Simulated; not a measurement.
## Convex hull of Rb–W

Computed with DFT PBE, scalar-relativistic, plane waves, PAW. All cells share a 420 eV cutoff and Γ-centred k meshes spaced at most about 0.3 Å⁻¹ (about 0.25 or finer for metals, 2π included). No spin polarisation.

Energies over the elements count from the elements' standard structures at the same level, with no fitted energy shifts.

All energies are static (0 K, no zero-point motion). Spin–orbit coupling, which can matter for W, is left out.

Database cells and invented structures were relaxed alike (other known phases may be missing); the table has the lowest at each composition. The lowest database cell of Rb (-0.002) lies slightly below the reference, and the hull starts from that value.

| phase | lowest structure | reached from | V (Å³/atom) | ΔE_f (eV/atom) | above hull (eV/atom) | gap on mesh (eV) |
| --- | --- | --- | --- | --- | --- | --- |
| Rb3W | Pm-3m (No. 221) | Cu3Au (L1_2) type (Pm-3m) | 47.1 | 2.056 | 2.057 | 0.00 |
| Rb2W | P4/mmm (No. 123) | ordered superstructure of sc | 32.5 | 2.063 | 2.064 | 0.00 |
| RbW | P4/mmm (No. 123) | FeS type (P4/nmm), changed on relaxing | 25.1 | 2.077 | 2.078 | 0.00 |
| RbW2 | I4/mmm (No. 139) | MoSi2 (C11b) type (I4/mmm) | 26.8 | 1.288 | 1.289 | 0.00 |
| RbW3 | R-3c (No. 167) | AlF3 type (R-3c) | 22.6 | 1.995 | 1.995 | 0.00 |
| RbW6 | Pm-3m (No. 221) | PrB6 type (Pm-3m) | 34.9 | 2.288 | 2.288 | 0.00 |

No compound lies below the elements; the nearest is RbW2 at 1.288 eV/atom.

RbW2 in this cell would release 1.29 eV/atom by parting into 33.3 % Rb + 66.7 % W (shares of atoms). RbW3 in this cell would release 2.00 eV/atom by parting into 25.0 % Rb + 75.0 % W (shares of atoms). Rb3W in this cell would release 2.06 eV/atom by parting into 75.0 % Rb + 25.0 % W (shares of atoms). Some types were kept out of the candidates beforehand, so the set may lack a known form.
